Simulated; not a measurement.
**Ta₂Al₅ polymorphs, one row open**

Level of theory: DFT PBE, scalar-relativistic, plane waves, PAW. All cells share a 420 eV cutoff and Γ-centred k meshes spaced about 0.3 Å⁻¹ or finer (0.25 for metals, 2π included). No spin polarisation.

All energies are static (0 K, no zero-point motion). Rows are sorted by volume; energies count from the lowest form computed. Coordination counts all near atoms (those within 1.25 times the shortest distance at each site; a plus sign parts nearer from farther groups; a slash parts the counts of unlike sites).

```tsv
row	form	source	atoms	coordination	V (Å³/atom)	gap on mesh (eV)	ΔE (meV/atom)
1	C2/m	invented	7	Ta 12, Al 10/11/10+2	16.6	0	?
2	C2/m	invented	7	Ta 10+2, Al 10/10+4	16.7	0	104
3	Cmmm	invented	7	Ta 12, Al 10/9+1	17.3	0	0
4	I4/mmm	invented	7	Ta 10, Al 9+2/4+8	18.0	0	182
5	C2/m	invented	7	Ta 11, Al 10	18.3	0	56
```

The cell of row 1:

Space group C2/m (No. 12). a = 9.075 Å, b = 5.045 Å, c = 5.122 Å, α = 90.00°, β = 96.81°, γ = 90.00°
| atom | site | symmetry | x | y | z |
| --- | --- | --- | --- | --- | --- |
| Ta | 4i | m | 0.1550 | 0.5000 | 0.0898 |
| Al | 4h | 2 | 0.0000 | 0.2561 | 0.5000 |
| Al | 4i | m | 0.2349 | 0.0000 | 0.3723 |
| Al | 2a | 2/m | 0.0000 | 0.0000 | 0.0000 |

Problem. Estimate the missing energy, and say where the row ranks.

Solution. 94 meV/atom, which puts it above row 5 and below row 2. Counting all near atoms, row 1 has Ta 12, Al 10/11/10+2 and the lowest form (row 3) has Ta 12, Al 10/9+1.

An observed structure of this formula, if there is one, may be missing.

The k mesh leaves some 4 meV/atom of noise in the energy of each metallic cell. Spin–orbit coupling, which can matter for Ta, is left out. Cells relaxed within their symmetry can be saddle points. Some candidate types were left out of the draw beforehand, so a known form may be missing.

Time and hardware: 10 of the runs behind this (inputs of 7 atoms; 2 unconverged or failed) lasted 49 s to 3.6 min of wall time each (median 2.7 min), on one thread of Arm Neoverse N1. Launch command: `dft run input.yaml --threads 1 --pin off --max-ram 2560MiB --backend cpu --events-out ev --progress --plain --runs-dir out`. The hosts were shared, and the program was a development build.
